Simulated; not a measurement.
How far is this MgCd3Te4 from the hull?

The calculation used an electronic-structure code, DFT PBE, scalar-relativistic, plane waves, PAW. Settings: cutoff 420 eV, Γ-centred meshes spaced at most about 0.3 Å⁻¹ (2π included), Gaussian smearing. No spin polarisation.

Formation energies are uncorrected and refer to the elements' standard structures at the same level.

These are static total energies at zero pressure. These runs have no spin–orbit coupling, which can matter for Te. The reference form of Te is held partly by dispersion forces, which this level lacks.

The competitors are the elements and 14 reference phases of this chemical system (from databases or known types, among them CdTe, Mg15Cd, Mg2Cd, Mg3Cd, Mg5Cd, Mg5Te, Mg7Cd, MgCd), relaxed at the same level; other known phases may be missing.

The candidate was reached from: Mg and Cd ordered on wurtzite sites.

```cif
data_structure
_symmetry_space_group_name_H-M 'P3m1'
_symmetry_Int_Tables_number 156
_cell_length_a 4.6606
_cell_length_b 4.6606
_cell_length_c 15.2377
_cell_angle_alpha 90.000
_cell_angle_beta 90.000
_cell_angle_gamma 120.000
_cell_volume 286.63
loop_
_atom_site_label
_atom_site_type_symbol
_atom_site_symmetry_multiplicity
_atom_site_Wyckoff_symbol
_atom_site_fract_x
_atom_site_fract_y
_atom_site_fract_z
_atom_site_occupancy
Mg1 Mg 1 b 0.33333 0.66667 0.49728 1
Cd1 Cd 1 b 0.33333 0.66667 0.99894 1
Cd2 Cd 1 c 0.66667 0.33333 0.25137 1
Cd3 Cd 1 c 0.66667 0.33333 0.74716 1
Te1 Te 1 b 0.33333 0.66667 0.18732 1
Te2 Te 1 b 0.33333 0.66667 0.68291 1
Te3 Te 1 c 0.66667 0.33333 0.43967 1
Te4 Te 1 c 0.66667 0.33333 0.93537 1
```

**Question.** Where does it stand against these competitors?

**Answer.** Too close to call. Its formation energy is -0.564 eV/atom. The lowest competing mixture at this composition is this:

| phase | space group | source | share of atoms | ΔE_f (eV/atom) |
| --- | --- | --- | --- | --- |
| CdTe | F-43m (No. 216) | COD | 0.7500 | -0.464 |
| MgTe | P6_3mc (No. 186) | Materials Project | 0.2500 | -0.883 |

The mixture lies at -0.569 eV/atom, and the candidate lies level with it within the noise. The candidate matches no cell in the subsets of the Crystallography Open Database and the Materials Project at hand.
